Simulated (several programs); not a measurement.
**Many methods on one cell: SnOSe (Janus 1T monolayer)**

A free-standing Janus 1T monolayer of SnOSe, relaxed with r2SCAN in the unnamed code, was computed with several methods. The sheet's in-plane cell has a = 3.517 Å, b = 3.517 Å (γ = 120.0°), and its outermost atoms lie 2.54 Å apart along the normal. Around Sn lie 3 O at 2.22 Å and 3 Se at 2.62 Å; around O lie 3 Sn at 2.22 Å; around Se lie 3 Sn at 2.62 Å. These are computed values for a spin-unpolarised cell that may be hypothetical; none is a measurement.

```cif
data_structure
_symmetry_space_group_name_H-M 'P 1'
_symmetry_Int_Tables_number 1
_cell_length_a 3.5169
_cell_length_b 3.5169
_cell_length_c 29.2993
_cell_angle_alpha 90.000
_cell_angle_beta 90.000
_cell_angle_gamma 120.000
_cell_volume 313.84
loop_
_atom_site_label
_atom_site_type_symbol
_atom_site_fract_x
_atom_site_fract_y
_atom_site_fract_z
_atom_site_occupancy
Sn1 Sn 0.00000 0.00000 0.31579 1
O1 O 0.33333 0.66667 0.34620 1
Se1 Se 0.66667 0.33333 0.25953 1
```
The sheet repeats along a and b alone.

Gaps and times are for a single point on this cell. Times are rough, from shared hosts (AMD EPYC 7R13 Processor; Arm Neoverse V2; NVIDIA H100 80GB HBM3), and each method has its own mesh and cell size. PM6 (MOPAC), PM7 (MOPAC), GFN1-xTB (tblite), GFN2-xTB (tblite) treat a cluster of cells at its zone centre, which samples few k points: where these miss a band edge, the gap comes out too large for that reason alone. Gaps from k meshes are read at a limited set of points (mesh, symmetry points, PBE's band edges), so each method's own least gap may be somewhat smaller. xTB and the PM methods were fitted mostly to molecules, and can miss a solid's gap by electronvolts. Minimal bases can be far off for gaps. Times of the plane-wave ladder aren't listed, since it ran on unlike processors and cards. d marks a direct gap, i an indirect one (no mark: not told apart), a dash a value that wasn't computed or didn't pass its checks.

```tsv
method	kind	gap (eV)	atoms computed	processor time
PM6 (MOPAC)	semi-empirical	4.23	cluster	–
PM7 (MOPAC)	semi-empirical	4.78	cluster	–
GFN1-xTB (tblite)	tight binding	0.76	cluster	–
GFN2-xTB (tblite)	tight binding	0.20	cluster	–
light PBE (260 eV and a coarse mesh)	light plane-wave	0	3	4.5 s
PBE/single zeta (GPAW)	small basis	0.03 d	3	–
LDA	semilocal	0	3	–
PBE	semilocal	0	3	–
PBE+SOC	semilocal	0.12 d	3	–
r2SCAN	semilocal	0.15 d	3	–
HSE06	hybrid	0.57 d	3	–
PBE0	hybrid	1.25 d	3	–
HSE06+SOC	hybrid	0.45 d	3	–
```

Against HSE06 (0.57 eV) and with closed or daggered gaps left aside, the nearest gap at the points sampled is that of HSE06+SOC (-0.12 eV) and the farthest that of PM7 (MOPAC) (+4.21 eV). HSE06 is only a yardstick of convenience, and nearness to it can be luck.

With PBE the bands overlap or touch, or nearly. Semilocal functionals can close a real gap, so this doesn't show a metal; small gaps of other methods may in turn close between the points read or with spin-orbit coupling, and the solid may be a semimetal.

Only the rows marked +SOC include spin-orbit coupling.
